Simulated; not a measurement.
# An O vacancy in β-Ga2O3, 119 atoms, charge 0 (first site at 0.496, 0.333, 0.628 in fractions of the cell)

All numbers come from an electronic-structure code (PAW, plane waves, no spin–orbit coupling) at the single k point (¼, ¼, ¼) without its symmetry partners. The atoms were relaxed with PBEsol in a fixed cell; other functionals are single points on those atoms unless said otherwise. The valence top and gap of the host come from its small cell on a dense mesh, with the band extrema sought between the mesh points, lined up by the mean potential, PBEsol gap 2.22 eV, HSE06 gap 4.12 eV.

Cell: a = 12.277 Å, b = 9.142 Å, c = 11.621 Å, α = 90.00°, β = 103.72°, γ = 90.00°.

Nearest atoms after relaxation, from the placed atom (for vacancies from the middle of the vacant sites): Ga at 1.60 Å, Ga at 1.60 Å, Ga at 2.08 Å, O at 2.72 Å, O at 2.78 Å, O at 2.79 Å, O at 2.86 Å, O at 2.87 Å.

Chemical potentials μ are those of reference phases of the elements at zero temperature by the same functional (the usual solids, diamond for C, grey Sn, and the molecules H2, N2, O2, F2, Cl2, Br2 and S8).

```tsv
functional	E(defect) − E(host) − Σ nμ + q·E_VBM (eV)	monopole (eV)	alignment (eV)	formation energy at E_F = VBM (eV)	moment (μB)	wall time, shared host
PBEsol	4.07	0.00	0.00	4.07	0 (no spin)	8.5 s on NVIDIA GB200 (relaxation)
HSE06	4.28	0.00	0.00	4.28	0 (no spin)	53 s on NVIDIA GB200
```

HSE06 one-electron levels near the gap (the ten most localised at most), from the host's valence top:

```
level (eV)  spin  filling  atoms sharing it  element of the atom with most weight
     -0.25  both     2.00              53.9                                spread
     -0.19  both     2.00              31.2                                     O
     -0.16  both     2.00              40.2                                spread
     -0.15  both     2.00              42.6                                spread
     -0.14  both     2.00              26.3                                     O
     -0.07  both     2.00              25.9                                     O
     -0.05  both     2.00              43.0                                spread
      1.21  both     2.00               8.1                                    Ga
```

All elements are taken at their own reference at once; growth conditions shift these energies, within the limits that competing phases set.

One k point and a cell of this size can leave errors of several tenths of an eV in such numbers.
